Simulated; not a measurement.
Input

```yaml
crystal:
  lattice:
    - [3.2099438279, 0.0, 0.0]
    - [-1.6049719139, 2.7798928997, 0.0]
    - [0.0, 0.0, 11.4986078577]
  atoms:
    - { symbol: Nd, position: [0.0, 0.0, 1.0], spin: 3.447 }
    - { symbol: Nd, position: [0.0, 0.0, 0.5], spin: 3.447 }
    - { symbol: Nd, position: [0.3333333333, 0.6666666667, 0.75], spin: -3.454 }
    - { symbol: Nd, position: [0.6666666667, 0.3333333333, 0.25], spin: -3.454 }
hamiltonian:
  xc: pbesol
  pseudopotentials:
    kind: paw
    paw:
      Nd: "pseudopotentials/Nd.paw"
basis:
  ecutwfc: 420
  fft_grid_basis: typed
kpoints:
  mp_grid: { grid: [15, 15, 4], shift: [0, 0, 0] }
magnetization:
  spin_polarized: true
scf:
  occupations: { method: fermi_dirac, width: 0.05 }
```

Output

```
Warning: the record states the generating functional pbe (its physics header spells it `PBE`), which answers neither for hamiltonian.xc's functional nor for the pbesol family's — results may be inconsistent (PPs are generated against a specific XC)
band count auto-derived: 59 (N_el = 56.0; filled up to band 28; 42 by the electrons, moments and atoms)
Engine: dft, aarch64-unknown-linux-gnu
Pseudopotentials: kind: paw
Pseudopotential: Nd, paw, valence charge 14, recommended cutoff 420 eV (normal) 
Functional definition: PBEsol
  exchange = pbesol_x
  correlation = pbesol_c
Crystal: 4 atoms, lattice volume = 102.606 Å³
Basis set: ecut = 420 eV, 2031 PW (Γ)
Bands: 59, of which v1, the nominal top of the filled ones, is band 28 counted from 1 (27 counted from 0)
Symmetry: 24 space group operations
Space group: P63/mmc (ITA 194), of the structure as read, at distance tolerance 4.7e-5 Å
Magnetic group: BNS 194.263 (UNI 1493), of the structure as read, at distance tolerance 4.7e-5 Å
k-points: 81 of 900
Non-local potential: Nd, projectors of the file, l = 0: 3, l = 1: 2, l = 2: 2, l = 3: 3
PAW form: soft (Blöchl's): semilocal exchange-correlation on the pseudo side does not see the compensation charge
PAW frozen core: Nd, regenerated for the run's functional, and the local potential with it (the file was generated under x = pbe(κ = 0.804, μ = 0.2195149727645171), c = pbe(β = 0.06672455060314922))
PAW one-centre angular grid: Nd, 590 points (default); XC on 64 Gauss nodes
Initial density: superposition of atomic densities (chi_scale 0.1, normalization cell)
Starting moments: Σ|m| = 13.802 μB on 4 of 4 sites
Initial wavefunctions: pseudopotential atomic-orbital guess
Functional: x = pbesol(κ = 0.804, μ = 0.12345679012345678), c = pbesol(β = 0.046)
SCF iter   1: F=—  HF=-28940.036714 eV  |F-HF|=—  |Δ(HF+E_count)|=         —  Δρ=5.35e-2 (↑5.34e-2 ↓5.35e-2)  dr2=1.98e0  dr2_m=2.23e0  M=-0.050 μB ∫|m|=13.081 μB  β_m=0.30  ethr=3.10e-3  ⟨swp⟩=4.6  Hψ=29836  notcnv=0  defer=366
Mixer restart at iter 1: flushing history
spin=Collinear: Kerker preconditioning applied to the charge; magnetization (m = ρ↑ − ρ↓) channel mixes plain (no charge-response kernel on spin).
SCF iter   2: F=—  HF=-28940.581038 eV  |F-HF|=—  |Δ(HF+E_count)|=   5.44e-1  Δρ=3.86e-2 (↑3.86e-2 ↓3.86e-2)  dr2=5.87e-1  dr2_m=1.27e0  M=-0.056 μB ∫|m|=13.388 μB  β_m=0.53  ethr=3.10e-3  ⟨swp⟩=2.5  Hψ=15679  notcnv=0  defer=2209
SCF iter   3: F=—  HF=-28941.340257 eV  |F-HF|=—  |Δ(HF+E_count)|=         —  Δρ=1.23e-2 (↑1.23e-2 ↓1.23e-2)  dr2=1.51e-2  dr2_m=1.33e-1  M=-0.060 μB ∫|m|=13.918 μB  β_m=0.53  ethr=1.05e-3  ⟨swp⟩=2.1  Hψ=16927  notcnv=0  defer=2211
Mixer restart at iter 3: flushing history
...
SCF converged after 3 iterations
Magnetization: -0.0219 μB (27.9891 up, 28.0109 down)
Absolute magnetization: 14.6626 μB (∫|ρ↑−ρ↓|, with the PAW one-centre terms)
Spin contamination: 6.8166 ħ² per cell (⟨S²⟩ above its minimum at these occupations)
Per-site moments (μB) at R_I (Å): [(3.429726514390809, 1.3241018290129265), (3.4297265143908104, 1.3241018290129265), (-3.4326423004549427, 1.3241018290129265), (-3.432642300454942, 1.3241018290129265)]
Free energy (F): -28941.891642 eV
Harris-Foulkes:  -28941.891642 eV  (|F-HF|=4.11e-10)
Internal energy: -28941.758869 eV  (E = F + TS)
E sigma→0 (E₀):  -28941.825256 eV
Entropy (-TS):   -0.132773 eV (-33.193 meV/atom)
Fermi energy:    16.302742 eV
--- Per-component energies (eV) ---
  E_band       = 181.206828
  E_kinetic    = 1462.351149
  E_local      = -2307.569826  (includes V_loc(G=0)·N_el)
  E_nonlocal   = 202.971684
  E_hartree    = 958.015809
  E_xc         = -898.383245
  E_vxc        = -977.121382  (∫ρ·V_xc dr)
  E_paw        = -22839.859578  (= ΣΔE_a)
  E_vpaw       = -115.456535  (= ΣTr[D̂ρ^β])
  E_aug_tail   = 0.000000  (compensation charges beyond the density's cutoff)
  E_ewald      = -5520.757591
  E_core_change = 1.472728  (= ΣΔE_core)
  E_smearing   = -0.132773  (= −TS)
  E_closure    = 0.000000  (closes the sum)
  Σ components = -28941.891642   (vs F -28941.891642, Δ=0.00e0)
--- Band table (eV; the first three rows and the last of 200) ---
  k-point 0 ↑: bands = ["-20.9886", "-20.9764", "-19.4451", "-19.4260", "-2.8862", "-2.3049", "-1.1533", "-0.9006", "-0.9006", "-0.8937", "-0.8937", "-0.3799", "0.4100", "0.4100", "0.4196", "0.4196", "12.9285", "14.1393", "14.5941", "14.9659", "15.8766", "15.8885", "15.9865", "16.0987", "16.1163", "16.1163", "16.1348", "16.1348", "16.6055", "16.6055", "16.6162", "16.6259", "16.6259", "16.6316", "17.1444", "17.4037", "17.6528", "17.8149", "17.9423", "18.0594", "18.0935", "18.0935", "18.2804", "18.2804", "18.2954", "18.2954", "18.4518", "18.4518", "18.5018", "18.8803", "18.8803", "18.8871", "18.8871", "19.2050", "19.2146", "19.4269", "19.4269", "19.5438", "19.5438"]
  k-point 1 ↑: bands = ["-20.9868", "-20.9782", "-19.4423", "-19.4288", "-2.8240", "-2.4283", "-1.0027", "-0.8996", "-0.8996", "-0.8947", "-0.8947", "-0.4713", "0.4114", "0.4114", "0.4182", "0.4182", "13.0832", "13.9403", "14.6281", "14.8725", "15.8702", "15.8731", "15.9958", "16.0809", "16.1189", "16.1189", "16.1320", "16.1320", "16.6084", "16.6084", "16.6169", "16.6228", "16.6228", "16.6288", "17.2317", "17.3880", "17.6626", "17.7678", "18.0613", "18.0919", "18.1072", "18.1072", "18.2122", "18.2122", "18.3540", "18.3540", "18.4374", "18.4374", "18.6919", "18.9032", "18.9032", "18.9309", "18.9309", "19.2043", "19.2164", "19.3996", "19.3996", "19.4850", "19.4850"]
  k-point 2 ↑: bands = ["-20.9825", "-20.9825", "-19.4355", "-19.4355", "-2.6521", "-2.6521", "-0.8971", "-0.8971", "-0.8971", "-0.8971", "-0.7120", "-0.7120", "0.4148", "0.4148", "0.4148", "0.4148", "13.4868", "13.4868", "14.7264", "14.7264", "15.8656", "15.8656", "16.0368", "16.0368", "16.1254", "16.1254", "16.1254", "16.1254", "16.6155", "16.6155", "16.6155", "16.6155", "16.6222", "16.6222", "17.3332", "17.3332", "17.6990", "17.6990", "18.1238", "18.1238", "18.1480", "18.1480", "18.1480", "18.1480", "18.4023", "18.4023", "18.4023", "18.4023", "18.9549", "18.9549", "18.9549", "18.9549", "19.1869", "19.1869", "19.3588", "19.3588", "19.3953", "19.3953", "19.3953"]
  k-point 99 ↓: bands = ["-20.5358", "-20.5358", "-18.9740", "-18.9737", "-2.8007", "-2.7163", "-2.7130", "-2.7130", "-2.0402", "-2.0402", "-1.4628", "-1.4628", "-1.1774", "-1.1774", "-0.5412", "-0.4063", "14.9066", "14.9066", "15.2810", "15.7633", "15.8195", "15.8195", "15.9166", "15.9166", "16.1101", "16.2588", "16.2588", "16.2796", "16.4903", "16.4903", "16.7546", "16.7546", "16.8550", "16.8550", "17.0524", "17.1435", "17.4976", "17.4976", "17.7759", "17.9938", "18.2456", "18.2456", "18.2754", "18.3067", "18.3067", "18.3398", "18.5296", "18.5296", "18.6441", "18.6450", "18.8865", "18.9375", "18.9375", "19.0747", "19.2856", "19.2856", "20.2818", "20.2818", "21.3485"]
```

Open f shells have many self-consistent states, so the state found may not be the lowest.

Timing: the run behind this (4 atoms in its input) took 7.5 min on 4 threads (processor not recorded). The program was a development build.
